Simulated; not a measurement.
MgZnO₂ as one 4-atom ordering (P-4m2) on the zincblende lattice, relaxed with r2SCAN. The symmetry is P-4m2 (No. 115, tetragonal); a = 3.240 Å, c = 4.496 Å in the conventional setting, 11.80 Å³ an atom. Mg is surrounded by 4 O at 1.96 Å; O is surrounded by 2 Mg at 1.96 Å and 2 Zn at 1.98 Å; Zn is surrounded by 4 O at 1.98 Å.

```
CELL_PARAMETERS angstrom
3.24023 0.00000 0.00000
0.00000 3.24023 0.00000
0.00000 0.00000 4.49646
ATOMIC_POSITIONS crystal
Mg 0.00000 0.00000 0.00000
O 0.00000 0.50000 0.24697
Zn 0.50000 0.50000 0.50000
O 0.50000 0.00000 0.75303
```

3 runs of a PAW code on this cell differ in the functional (and in the settings that go with it). Levels are in eV from each run's valence top; v1 is the last filled band, c1 the first empty one.

Run A, mean stress +4.9 GPa (compression positive):
```tsv
point	v5	v3	v1	c1	c2	c3
Γ	-1.86	-0.15	0.00	2.00	5.72	10.96
X	-2.85	-1.24	-0.44	6.48	7.07	9.67
M	-2.16	-1.69	-1.55	5.69	5.69	9.27
```

Run B, mean stress +0.7 GPa (compression positive):
```tsv
point	v5	v3	v1	c1	c2	c3
Γ	-1.91	-0.13	0.00	4.40	8.12	13.61
X	-3.06	-1.40	-0.44	9.26	9.67	12.40
M	-2.59	-1.74	-1.61	8.10	8.10	12.33
```

Run C, mean stress +0.8 GPa (compression positive):
```tsv
point	v5	v3	v1	c1	c2	c3
Γ	-1.90	-0.13	0.00	3.70	7.39	12.87
X	-3.03	-1.38	-0.43	8.50	8.92	11.65
M	-2.57	-1.72	-1.60	7.37	7.37	11.57
```

Question: Match the runs to PBE, HSE06, PBE0.

Answer: A is PBE, B is PBE0, C is HSE06. In order of the gap: PBE 2.00, HSE06 3.70, PBE0 4.40 eV.

Simulation only: spin-unpolarised, and no claim that this is the phase found in nature.

The program warns that its thresholds are loose for a hybrid's stress.

The meshes of the hybrids are coarse, so their gaps aren't converged to the digits shown.

Wall-clock times with 4 atoms in the input: PBE band structure, 6.6 s; r2SCAN relaxation, 40 s; PBE relaxation, 65 s; PBE0 single point, 2.1 min; HSE06 single point, 2.1 min. They ran on 2 threads of Intel Xeon Platinum 8259CL (Skylake/Cascade Lake). Launch command: `dft run input.yaml --threads 2 --pin off --max-ram 2211MiB --backend cpu --events-out ev --progress --plain --runs-dir out`. This isn't a like-for-like benchmark. The hosts were shared, and the program was a development build.
